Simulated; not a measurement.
Crystal: NaHg.

```xyz
2
Lattice="3.9429 0.0000 0.0000 0.0000 3.9429 0.0000 0.0000 0.0000 3.6126" Properties=species:S:1:pos:R:3 pbc="T T T"
Na    0.0000    0.0000    0.0000
Hg    1.9714    1.9714    0.0000
```

The cell was built by a generator and needn't be a form met in nature.

| Quantity | Value |
| --- | --- |
| Program | unnamed code |
| Task | relaxation of cell and atoms |
| Functional | PBE |
| Dispersion | D3(BJ) |
| Potentials or basis | built-in PAW |
| Cutoff | 420 eV (not typed: the program's choice for these potentials) |
| k mesh | 7 × 7 × 7 |
| Occupations | fermi-dirac, width 0.05 eV |
| Spin | no spin polarisation |

At the start: volume 28.08 Å³/atom.

Q: How do energy, volume and symmetry change on relaxing?

A: It ends after 9 steps and the volume is 27.24 Å³/atom (-3.0 %); space group P4/mmm (No. 123, to 0.05 Å).

Step by step:
| step | energy change (eV) | largest force (eV/Å) | volume (Å³) |
| --- | --- | --- | --- |
| 1 | 0.0000 | 0.0000 | 56.16 |
| 2 | -0.1838 | 0.0000 | 57.62 |
| 3 | -0.2716 | 0.0000 | 57.17 |
| 4 | -0.3182 | 0.0000 | 56.00 |
| 5 | -0.3383 | 0.0000 | 54.22 |
| 6 | -0.3395 | 0.0000 | 54.22 |
| 7 | -0.3395 | 0.0000 | 54.27 |
| 8 | -0.3396 | 0.0000 | 54.49 |
| 9 | -0.3396 | 0.0000 | 54.49 |

Final structure:
```cif
data_structure
_symmetry_space_group_name_H-M 'P 1'
_symmetry_Int_Tables_number 1
_cell_length_a 4.3240
_cell_length_b 4.3240
_cell_length_c 2.9141
_cell_angle_alpha 90.000
_cell_angle_beta 90.000
_cell_angle_gamma 90.000
_cell_volume 54.49
loop_
_atom_site_label
_atom_site_type_symbol
_atom_site_fract_x
_atom_site_fract_y
_atom_site_fract_z
_atom_site_occupancy
Na1 Na 0.00000 0.00000 0.00000 1
Hg1 Hg 0.50000 0.50000 0.00000 1
```

Caveat: the plane-wave basis is chosen anew once the cell has moved, so the energies of steps on either side of that aren't comparable; pairwise dispersion overbinds metals, which lowers pressure and volume.

Run time: the PBE+D3(BJ) cell relaxation behind this (2 atoms in its input) needed 9.9 s on 2 threads of Arm Neoverse V2, with a peak memory of 0.34 GiB. Command: `dft run input.yaml --threads 2 --pin off --max-ram 5632MiB --backend cpu --events-out ev --progress --plain --runs-dir out`. The host was shared, and the program was a development build.
